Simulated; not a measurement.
Calculated with an electronic-structure code: LaIn3, settings compared

The input file (plane waves):

```yaml
crystal:
  lattice:
    - [4.745682, 0.0, 0.0]
    - [0.0, 4.745682, 0.0]
    - [0.0, 0.0, 4.745682]
  atoms:
    - { symbol: In, position: [0.0, 0.5, 0.5] }
    - { symbol: In, position: [0.5, 0.0, 0.5] }
    - { symbol: In, position: [0.5, 0.5, 0.0] }
    - { symbol: La, position: [0.0, 0.0, 0.0] }
  symmetry: { tolerance: 0.0003 }
kpoints:
  mp_grid: { grid: [4, 4, 4], shift: [0, 0, 0] }
magnetization:
  spin_polarized: false
scf:
  occupations: { method: fermi_dirac }
hamiltonian:
  pseudopotentials: { kind: paw }
  xc: pbe
basis:
  ecutwfc: 420
output:
  forces: true
  stress: true
  eigenvalues: true
```

Launch command:

```bash
dft run input.yaml --threads 1 --pin off --max-ram 2560MiB --backend cpu --events-out ev --progress --plain --runs-dir out
```

Origin of the cell: a known structure type with other elements, at an estimated volume, so it need not be a known compound.

The smearing width isn't typed, so it takes its default of 0.1 eV.

Output of this run (shortened):

```
SCF iter   1: F=—  HF=-23045.646270 eV  Δρ=1.33e-3  dr2=1.58e-3
SCF iter   2: F=—  HF=-23045.646101 eV  Δρ=8.49e-4  dr2=7.53e-4
SCF iter   3: F=—  HF=-23045.646105 eV  Δρ=1.42e-4  dr2=2.59e-5
SCF iter   4: F=—  HF=-23045.646134 eV  Δρ=4.27e-5  dr2=2.49e-6
SCF iter   5: F=—  HF=-23045.646134 eV  Δρ=1.20e-5  dr2=2.05e-7
SCF iter   6: F=-23045.646134 eV  HF=-23045.646134 eV  Δρ=3.18e-6  dr2=2.14e-8
SCF 1 converged in 6 iterations: F = -23045.646134 eV  dr2 = 2.14e-8
SCF converged after 6 iterations
Free energy (F): -23045.646134 eV
Harris-Foulkes:  -23045.646134 eV  (|F-HF|=1.21e-8)
Internal energy: -23045.572562 eV  (E = F + TS)
E sigma→0 (E₀):  -23045.609348 eV
Entropy (-TS):   -0.073572 eV (-18.393 meV/atom)
Fermi energy:    11.456247 eV
--- Per-component energies (eV) ---
  E_band       = -62.615696
  E_kinetic    = 920.841225
  E_local      = -3513.541358  (includes V_loc(G=0)·N_el)
  E_nonlocal   = 1192.792455
  E_hartree    = 1375.560359
  E_xc         = -788.447522
  E_vxc        = -449.403889  (∫ρ·V_xc dr)
  E_paw        = -17875.116802  (= ΣΔE_a)
  E_vpaw       = -964.429802  (= ΣTr[D̂ρ^β])
  E_aug_tail   = 0.000076  (compensation charges beyond the density's cutoff)
  E_ewald      = -4357.660995
  E_smearing   = -0.073572  (= −TS)
  Σ components = -23045.646134   (vs F -23045.646134, Δ=0.00e0)
--- Forces (eV/Å), atoms counted from 1 ---
  atom   1  In     0.000000     0.000000     0.000000
  atom   2  In    -0.000000    -0.000000    -0.000000
  atom   3  In    -0.000000    -0.000000    -0.000000
  atom   4  La    -0.000000    -0.000000     0.000000
  max |Σ_I F_I| component: 0.0 eV/Å
--- Stress (GPa, compression-positive) ---
        1.992090       0.000000       0.000000
       -0.000000       1.992090      -0.000000
        0.000000      -0.000000       1.992090
  P = ⅓ Tr σ = 1.9921 GPa (19.921 kbar)
```

The same input was run again with these changes:

1. `kpoints.mp_grid.shift` [0, 0, 0] → [0.5, 0.5, 0.5]
2. `hamiltonian.pseudopotentials` { kind: paw } → { kind: nc, accuracy: standard }; `hamiltonian.hubbard` default → { sites: [{ species: La, l: f, u_eff: 4.0 }], double_counting: fll }
3. `kpoints.mp_grid.grid` [4, 4, 4] → [3, 3, 3]; `scf.mixing.preconditioner` default → local_kerker
4. `scf.convergence.dr2_threshold` default → 1.0e-20; `scf.max_iter` default → 75

```csv
run,end,SCF iterations,P (GPa),max force component (eV/Å),moment (μB),ΔE(σ→0) (meV/atom)
base,converged,6,1.99,0.000,–,0
1,converged,6,1.57,0.000,–,36.49
2,converged,8,3.59,0.000,–,–
3,converged,6,1.94,0.000,–,54.35
4,converged,16,1.99,0.000,–,0.00
```

Energies are compared only where functional, datasets, charge and starting cell are the same.

Not properties of the system: run 3 (too coarse or loose: `kpoints.mp_grid.grid` = [3, 3, 3]).

Caveats of the base run: no spin-orbit coupling, though heavy elements are present; the k mesh is coarse if the cell is a metal.

Run 2: the cutoff lies below the datasets' advice.

The base run ran for 1.9 s on 1 thread of Intel(R) Xeon(R) Platinum 8488C (Sapphire Rapids) (shared host), peak memory 0.4 GiB, from the program's own first density.
